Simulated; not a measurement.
Theory: DFT PBE, scalar-relativistic, plane waves, PAW. Settings: cutoff 420 eV, Γ-centred meshes spaced at most about 0.3 Å⁻¹, and about 0.25 Å⁻¹ or finer for metals (2π included), Gaussian smearing. No spin polarisation.

Each guess is relaxed in cell and atoms at zero pressure, on a coarse mesh first where it starts far from rest and then on a converged one. The steps can't lower the symmetry of the start, but it can rise. Energies are static (0 K, no zero-point motion).

Two unrelaxed guesses for Mg₂Te₃O:

A.

```cif
data_structure
_symmetry_space_group_name_H-M 'R-3m:H'
_symmetry_Int_Tables_number 166
_cell_length_a 8.2679
_cell_length_b 8.2679
_cell_length_c 8.8058
_cell_angle_alpha 90.000
_cell_angle_beta 90.000
_cell_angle_gamma 120.000
_cell_volume 521.31
loop_
_atom_site_label
_atom_site_type_symbol
_atom_site_symmetry_multiplicity
_atom_site_Wyckoff_symbol
_atom_site_fract_x
_atom_site_fract_y
_atom_site_fract_z
_atom_site_occupancy
Mg1 Mg 6 c 0.00000 0.00000 0.77080 1
Te1 Te 9 d 0.83333 0.16667 0.16667 1
O1 O 3 b 0.00000 0.00000 0.50000 1
```

B.

```cif
data_structure
_symmetry_space_group_name_H-M 'I4/mmm'
_symmetry_Int_Tables_number 139
_cell_length_a 5.9797
_cell_length_b 5.9797
_cell_length_c 8.7033
_cell_angle_alpha 90.000
_cell_angle_beta 90.000
_cell_angle_gamma 90.000
_cell_volume 311.21
loop_
_atom_site_label
_atom_site_type_symbol
_atom_site_symmetry_multiplicity
_atom_site_Wyckoff_symbol
_atom_site_fract_x
_atom_site_fract_y
_atom_site_fract_z
_atom_site_occupancy
Mg1 Mg 4 d 0.00000 0.50000 0.25000 1
Te1 Te 2 b 0.50000 0.50000 0.00000 1
Te2 Te 4 c 0.00000 0.50000 0.00000 1
O1 O 2 a 0.00000 0.00000 0.00000 1
```

Question: Where do they end, and which end is lower?

Answer: A ends lower, by 0.81 eV/atom. A: R-3m at 29.0 Å³/atom → R-3m at 30.8 Å³/atom; B: I4/mmm at 25.9 Å³/atom → I4/mmm at 31.6 Å³/atom. Counting O or Te atoms around Mg (for each partner element, those within 1.25 times its shortest distance or 1.15 times the sum of covalent radii, where it is the nearest in units of that sum or under 1.3; a plus sign parts groups by distance over the sum of covalent radii), the end of A has Mg 1+3 and the end of B has Mg 2. The end of B holds Te–Te nets (shortest 2.91 Å); in the end of A the shortest Te–Te distance is 3.65 Å. End of A. Conventional cell: a = 9.299 Å, c = 7.400 Å. Mg is surrounded by 1 O at 1.79 Å and 3 Te at 2.77 Å; Te is surrounded by 2 Mg at 2.77 Å; O has 2 Mg at 1.79 Å. End of B. Conventional cell: a = 5.818 Å, c = 11.212 Å. Mg has 2 Te at 2.80 Å; Te on a site of symmetry 4/mmm has 4 Te at 2.91 Å; around O lie 4 Te at 2.91 Å (long against the sum of covalent radii); 1 more site not described.

Ends held by symmetry can be saddle points. Neither end is the lowest form computed: that has space group P4mm (No. 99) and lies 207 meV/atom below the better end. These runs have no spin–orbit coupling, which can matter for Te. Some candidate types were left out of the draw beforehand, so a known form may be missing.
